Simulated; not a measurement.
Input

```yaml
crystal:
  lattice:
    - [-2.0816664159, 2.4223612612, 1.273458338]
    - [2.4223612612, -2.0816664159, 1.273458338]
    - [2.4273447013, 2.4273447013, -0.6494751049]
  atoms:
    - { symbol: Pt, position: [0.0147521974, 0.9852478026, 1.0] }
    - { symbol: Pt, position: [0.7352478026, 0.2647521974, 0.5] }
hamiltonian:
  xc: r2scan
  pseudopotentials:
    kind: paw
    paw:
      Pt: "pseudopotentials/Pt.paw"
basis:
  ecutwfc: 500
  fft_grid_basis: typed
kpoints:
  mp_grid: { grid: [14, 14, 10], shift: [0, 0, 0] }
magnetization:
  spin_polarized: false
scf:
  occupations: { method: fermi_dirac, width: 0.1 }
  lower_state_search: "off"
output:
  stress: true
```

Output

```
Warning: 4 symmetry operations that the atoms keep within the bar at which the run's group was sought (crystal.symmetry.tolerance 1.0e-5, or twice it) were not taken beside the 4 unitary ones that the detection took (of a slab, those that keep its plane). If the more symmetric cell is meant, write the vectors of crystal.lattice to more decimals, or, with the positions in fractional coordinates, give it by lengths and angles (which lays the cell in the standard orientation, to which the deck's other Cartesian keys then refer), with the lengths that are meant to be equal typed equal, the angles likewise, and each angle that the symmetry fixes typed at its exact value (of a frozen-density pass: in the run whose state it reads). The detection then takes those 4 too, where the atoms keep them as a group. The lattice (crystal.lattice as typed, or as saved on a frozen-density pass laid at its state's geometry) misses each of them by more than the tolerance, the farthest off changing a squared length by the fraction 4.2e-5. The run does not impose them: its cell is that one, or, where this deck is also told that its lattice was moved onto its group, that cell laid onto the operations that were taken. If the cell is strained on purpose, what lies past the tolerance is rightly left out.
Engine: dft, x86_64-unknown-linux-gnu
Pseudopotentials: kind: paw
Pseudopotential: Pt, paw, valence charge 18, recommended cutoff 500 eV (meta_gga) 
Functional definition: r2SCAN
  parameter k0 = 0.174
  parameter k1 = 0.065
  parameter a1 = 4.9479
  exchange = r2scan_x(k0 = k0, k1 = k1, a1 = a1)
  correlation = r2scan_c
Crystal: 2 atoms, lattice volume = 28.842 Å³
Basis set: ecut = 500 eV, 727 PW (Γ), exchange–correlation on 108×108×108 points (64 copies of the dense FFT grid, shifted against one another)
Bands: 22, of which v1, the nominal top of the filled ones, is band 18 counted from 1 (17 counted from 0)
Symmetry: 4 space group operations
Space group: C2/c (ITA 15), of the structure as read, at distance tolerance 3.1e-5 Å
k-points: 534 of 1960
Non-local potential: Pt, projectors of the file, l = 0: 3, l = 1: 2, l = 2: 2, l = 3: 1
PAW form: soft (Blöchl's): semilocal exchange-correlation on the pseudo side does not see the compensation charge
PAW frozen core: Pt, regenerated for the run's functional (the file was generated under x = pbe(κ = 0.804, μ = 0.2195149727645171), c = pbe(β = 0.06672455060314922))
PAW one-centre angular grid: Pt, 590 points (default); XC on 160 Gauss nodes
Initial density: superposition of atomic densities (neutral atoms: chi_scale 0, normalization atom), corrected by the library's trained network
Initial wavefunctions: pseudopotential atomic-orbital guess
Functional: x = r2scan, c = r2scan; τ floored in thin density (d = 2e-4 eV/Å³)
SCF iter   1: F=-25072.889157 eV  HF=-25072.868281 eV  |F-HF|=2.09e-2  |Δ(HF+E_count)|=         —  Δρ=1.48e-2  dr2=3.53e-2  dr2_τ=5.72e-2  ethr=1.77e-3  ⟨swp⟩=5.6  Hψ=52543  notcnv=0
SCF iter   2: F=-25072.901044 eV  HF=-25072.901716 eV  |F-HF|=6.72e-4  |Δ(HF+E_count)|=   3.34e-2  Δρ=8.34e-3  dr2=1.10e-2  dr2_τ=1.03e-3  ethr=9.81e-5  ⟨swp⟩=2.1  Hψ=24772  notcnv=0
SCF iter   3: F=-25072.903713 eV  HF=-25072.903519 eV  |F-HF|=1.94e-4  |Δ(HF+E_count)|=   1.80e-3  Δρ=1.47e-3  dr2=3.80e-4  dr2_τ=5.37e-5  ethr=3.04e-5  ⟨swp⟩=2.0  Hψ=18778  notcnv=0
SCF iter   4: F=-25072.903741 eV  HF=-25072.903719 eV  |F-HF|=2.17e-5  |Δ(HF+E_count)|=   2.00e-4  Δρ=3.63e-4  dr2=3.04e-5  dr2_τ=1.78e-6  ethr=1.06e-6  ⟨swp⟩=2.4  Hψ=19338  notcnv=0
SCF iter   5: F=-25072.903745 eV  HF=-25072.903743 eV  |F-HF|=2.10e-6  |Δ(HF+E_count)|=   2.43e-5  Δρ=1.10e-4  dr2=2.10e-6  dr2_τ=1.30e-7  ethr=8.45e-8  ⟨swp⟩=2.0  Hψ=17052  notcnv=0
SCF iter   6: F=-25072.903746 eV  HF=-25072.903746 eV  |F-HF|=7.63e-8  |Δ(HF+E_count)|=   2.57e-6  Δρ=2.04e-5  dr2=8.12e-8  dr2_τ=9.57e-9  ethr=2.78e-10  ⟨swp⟩=3.0  Hψ=50668  notcnv=0
SCF 1 converged in 6 iterations: F = -25072.903746 eV  dr2 = 8.12e-8
SCF converged after 6 iterations
Free energy (F): -25072.903746 eV
Harris-Foulkes:  -25072.903746 eV  (|F-HF|=7.63e-8)
Internal energy: -25072.848749 eV  (E = F + TS)
E sigma→0 (E₀):  -25072.876247 eV
Entropy (-TS):   -0.054997 eV (-27.499 meV/atom)
Fermi energy:    24.828788 eV
--- Per-component energies (eV) ---
  E_band       = -257.447259
  E_kinetic    = 1286.951619
  E_local      = -2923.070178  (includes V_loc(G=0)·N_el)
  E_nonlocal   = 403.889886
  E_hartree    = 1105.243276
  E_xc         = -504.481769
  E_vxc        = -681.047904  (∫ρ·V_xc dr)
  E_paw        = -18961.113997  (= ΣΔE_a)
  E_vpaw       = -598.004763  (= ΣTr[D̂ρ^β])
  E_aug_tail   = 0.000297  (compensation charges beyond the density's cutoff)
  E_vtau       = 43.341809  (kinetic-family band-sum trace: ∫τ·v_τ [+ j·A + Jᵃ·Aᵃ] dr)
  E_ewald      = -5479.804894
  E_core_change = -0.462989  (= ΣΔE_core)
  E_smearing   = -0.054997  (= −TS)
  E_closure    = 0.000000  (closes the sum)
  Σ components = -25072.903746   (vs F -25072.903746, Δ=0.00e0)
--- Stress (GPa, compression-positive) ---
       42.784152       2.699028      -0.181442
        2.699028      42.784152      -0.181442
       -0.181442      -0.181442      44.164354
  P = ⅓ Tr σ = 43.2442 GPa (432.442 kbar)
```

Launched by

```sh
dft run input.yaml --threads 1 --pin off --max-ram 3584MiB --backend cpu --events-out ev --progress --plain --runs-dir out
```

On 1 thread of Intel(R) Xeon(R) Platinum 8259CL CPU @ 2.50GHz (Skylake/Cascade Lake) (shared host) this took about 48 s of wall time and 48 s of CPU time.
